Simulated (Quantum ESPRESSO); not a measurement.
Runs of Quantum ESPRESSO 7.5 on SrO2. The structure is hexagonal, space group P6_3mc (No. 186). Conventional cell: a = 4.858 Å, b = 4.858 Å, c = 6.326 Å, α = 90.00°, β = 90.00°, γ = 120.00°. Around Sr (site symmetry 3m) lie 10 O at 2.81 to 3.23 Å. Around O (site symmetry 3m) lie 8 O at 3.16 to 3.28 Å and 6 Sr at 3.21 to 3.23 Å. O (site symmetry 3m) is surrounded by 4 Sr at 2.81 to 3.04 Å and 3 O at 3.17 Å. The cell was built by a generator and needn't be a form met in nature.

```tsv
task	level	potentials or basis	cell	k mesh	cutoff (eV)	smearing	form of the LDA correlation	most ionic steps	forc conv thr	etot conv thr	ion dynamics	mesh quality	gap on the mesh (eV)	pressure (GPa)	largest force (eV/Å)
relaxation of cell and atoms	LDA	JTH 2.0 LDA	relaxed to 0.3 kbar	5 × 5 × 3	490	cold 0.2 eV	PW92	40	0.0004 Ry/bohr	1e-05 Ry	bfgs	coarse	none	-	-
single point	PBE	SSSP 1.3 efficiency PBE	as given	6 × 6 × 4	748	fermi-dirac 0.05 eV	-	-	-	-	-	not flagged	none	-12.9	0.09
relaxation of cell and atoms	PBEsol+D3(BJ)	PseudoDojo 0.4.1 SR PBEsol standard	relaxed to 0.3 kbar	3 × 3 × 2	1143	fermi-dirac 0.136 eV	-	40	0.0004 Ry/bohr	1e-05 Ry	bfgs	coarse	none	0.0	-
real-space fields	PBE+D3	PseudoDojo 0.4.1 SR PBEsol standard	as given	6 × 6 × 4	1143	cold 0.1 eV	-	-	-	-	-	not flagged	none	(a)	0.09
```

Alike in all rows: no spin polarisation.

Q: Estimate the missing entries.

A: (a) -13.3.

Caveats: some runs use coarse meshes; pairwise dispersion overbinds metals, which lowers pressure and volume (some runs); the cutoff is low for these files, which shifts pressure and relaxed volume (some runs); the potentials were made for another functional, which shifts forces and pressure (some runs).

A k mesh can miss the band edges, and the runs leave out spin-orbit coupling on Sr.

A gap of «none» marks a metal or a gap under the smearing width.

Timing: 4 timed runs behind this (inputs of 6 atoms) took 90 s to 8.5 min of wall time each, on one thread of Intel Xeon Platinum 8488C (Sapphire Rapids). Of these: PBE single point, 90 s; LDA cell relaxation, 6.3 min. Launch command of the longest: `OMP_NUM_THREADS=1 pw.x -in pw.in > pw.out`. Each time covers all that its run computed. The hosts were shared, so the times are rough.
